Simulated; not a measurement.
**Energy ranking of Si₂Sn₃ structures**

Computed with DFT PBE, scalar-relativistic, plane waves, PAW. All cells share a 420 eV cutoff and Γ-centred k meshes spaced at most about 0.3 Å⁻¹ (about 0.25 or finer for metals, 2π included). No spin polarisation.

The zero of energy is the elements' standard structures at the same level; no fitted shifts are applied. The references include grey tin.

These are static total energies at zero pressure. The comparison covers the computed candidates alone.

Invented guesses were relaxed alike, and ends that match in structure were merged. ΔE counts from the first row. Coordination counts Si atoms around Sn (those within 1.25 times the shortest such distance or 1.15 times the sum of covalent radii; the shortest distance is added where it is long for a bond; a slash parts the counts of unlike sites). The ends were matched against large subsets of the Crystallography Open Database and the Materials Project, so a missing match doesn't prove that a structure is unreported.

| # | reached from | type and space group | atoms | Å³/atom | coordination | ΔE (meV/atom) | gap on mesh (eV) | in databases |
| --- | --- | --- | --- | --- | --- | --- | --- | --- |
| 1 | Si and Sn ordered on hcp sites | P6_3/mmc (No. 194) | 10 | 24.5 | Sn 2 from 4.8 Å/4 from 3.0 Å | 0 | 0.00 | no match |
| 2 | Si and Sn ordered on fcc sites, changed on relaxing | I4/mmm (No. 139) | 5 | 22.9 | Sn 5 from 3.0 Å/2+8 from 4.6 Å | 55 | 0.00 | no match |
| 3 | Si and Sn ordered on hcp sites | P-6m2 (No. 187) | 10 | 24.0 | Sn 2 from 4.4 Å/3/3+1 from 3.0 Å | 67 | 0.00 | no match |

The lowest: Space group P6_3/mmc (No. 194), hexagonal, a = 3.645 Å, c = 21.297 Å. Around Si lie 3 Si at 2.36 Å, 3 Sn at 3.02 Å and 1 Sn at 3.24 Å; Sn on a site of symmetry -6m2 is surrounded by 6 Sn at 3.36 Å and 6 Sn at 3.64 Å; around Sn on a site of symmetry 3m lie 3 Si at 3.02 Å, 1 Si at 3.24 Å, 3 Sn at 3.36 Å and 6 Sn at 3.64 Å. Its energy over the elements is +0.21 eV/atom. The separate elements lie lower, so it is unstable against them. An observed structure of this formula, if there is one, may be missing.

Space group P6_3/mmc (No. 194). a = 3.645 Å, b = 3.645 Å, c = 21.297 Å, α = 90.00°, β = 90.00°, γ = 120.00°
```csv
atom,site,symmetry,x,y,z
Si,4f,3m.,0.3333,0.6667,0.0253
Sn,2c,-6m2,0.3333,0.6667,0.2500
Sn,4f,3m.,0.3333,0.6667,0.6269
```

The second: Space group I4/mmm (No. 139), tetragonal, a = 3.356 Å, c = 20.343 Å. Around Si lie 4 Si at 2.53 Å and 5 Sn at 3.04–3.20 Å; Sn on a site of symmetry 4mm has 5 Si at 3.04–3.20 Å and 8 Sn at 3.36–3.44 Å; Sn on a site of symmetry 4/mmm is surrounded by 12 Sn at 3.36–3.44 Å. Counting Si atoms around Sn, the first has Sn 2 from 4.8 Å/4 from 3.0 Å and the second has Sn 5 from 3.0 Å/2+8 from 4.6 Å. Cells relaxed within their symmetry can be saddle points.

Space group I4/mmm (No. 139). a = 3.356 Å, b = 3.356 Å, c = 20.343 Å, α = 90.00°, β = 90.00°, γ = 90.00°
```csv
atom,site,symmetry,x,y,z
Si,4e,4mm,0.0000,0.0000,0.2717
Sn,4e,4mm,0.5000,0.5000,0.3776
Sn,2b,4/mmm,0.5000,0.5000,0.0000
```

Some candidate types were left out of the draw beforehand, so a known form may be missing.

The lowest structure separates the elements on an atomic scale: buckled honeycomb sheets of silicon alternate with close-packed tin slabs. Its Si–Si distance of 2.36 Å is that of a normal single bond, whereas the Si–Sn contacts, from 3.02 Å, are too long for full covalent bonds. In the second structure silicon forms a buckled square net with four neighbours at 2.53 Å, so the bonding is stretched and more delocalised. Keeping short, directional Si–Si bonds probably accounts for much of the 55 meV/atom between the two. Denser packing brings no consistent gain, since the lowest structure also has the largest volume.

The positive energy over the elements fits the known absence of stable silicon–tin compounds. The two are isovalent and close in electronegativity, so little charge transfer is available to offset the size mismatch and the loss of tetrahedral bonding. The vanishing gaps are consistent with metallic states in the densely packed tin. None of this bears on diamond-type silicon–tin alloys, where both elements keep fourfold coordination.
